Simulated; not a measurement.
## Surface calculation: bcc Ta (110), 5 layers

The slab is cut from the bcc crystal, the stable phase, as relaxed on PAW files (18.05 Å³/atom), with 16 Å of vacuum and a dipole correction:

```
Ta
1.0
     2.86198    0.00000    0.00000
    -0.95399    2.69830    0.00000
     0.00000    0.00000   25.34720
Ta
5
Direct
  0.00000 0.00000 0.31562
  0.50000 0.50000 0.40781
  0.00000 0.00000 0.50000
  0.50000 0.50000 0.59219
  0.00000 0.00000 0.68438
```

Level of theory: DFT with r²SCAN, scalar-relativistic, in the program; a Γ-centred 12×12×1 k mesh, Fermi–Dirac smearing of 0.05 eV, no spin polarisation. LAPW: all electrons, basis error target 1 meV/atom; PAW: frozen-core files, cutoff 500 eV.

The bulk energy comes from a cell in the slab's orientation on a 12×12×7 mesh. The surface energy is (E(slab) − N·E(bulk))/2A at zero smearing, the mean of both faces; thin slabs carry quantum-size effects.

Spin–orbit coupling is left out, which matters for the heavy atoms. The PAW files were made under PBE.

Q: As cut, the LAPW slab lies 2.534 eV above 5 atoms of bulk. What surface energy is that?

A: Over two faces of 7.72 Å² it is 164.1 meV/Å², and times 16.02 J/m² per eV/Å² that gives γ = 2.629 J/m².

```tsv
method	γ as cut (J/m²)	γ relaxed (J/m²)	Φ as cut (eV)	Φ relaxed (eV)
LAPW	2.629	2.562	4.90	4.85
PAW	2.636	2.569	4.90	4.86
```

Q: How do the spacings between the planes relax?

A: From the bottom face up: d12 -4.5 % of 2.337 Å, d23 -0.2 % of 2.337 Å, d34 -0.2 % of 2.337 Å, d45 -4.5 % of 2.337 Å.

Q: What changes if the vacuum is set to 9 Å?

A: LAPW then gives: no gap, work function 4.80 eV; PAW: no gap, work function 4.77 (top) and 4.80 (bottom) eV. The program warns that the vacuum is too thin.

Q: What changes if the images along the normal are cut off in place of the dipole correction?

A: LAPW then gives: no gap, work function 4.85 eV; PAW: no gap, work function 4.86 eV.

Q: A 4f core hole is made on one atom of each kind in every 1×1 cell (PAW hole dataset, neutral cell, valence without spin). What does it cost by layer?

A: layer 1 23.34 eV, layer 2 23.01 eV, layer 3 22.99 eV. Shifts between layers mean more than the absolute values, and a whole layer of holes screens otherwise than one hole.

Q: In the relaxed 1×1 cell, replace the outer, then the middle Ta by W, which changes a whole layer. What shift does this Z+1 picture give?

A: E(outer) − E(middle) = +0.41 eV by LAPW and +0.41 eV by PAW; a positive value puts the surface line at higher binding energy.

Run times: 15 timed runs behind this (inputs of 2 to 5 atoms) took 2.6 s to 5.4 min of wall time each (median 63 s), on 2 threads of Intel Xeon 6975P-C (Granite Rapids). Launch command: `dft run input.yaml --threads 2 --pin off --max-ram 4096MiB --backend cpu --events-out ev --progress --plain --runs-dir out`. The hosts were shared, and the program was a development build.
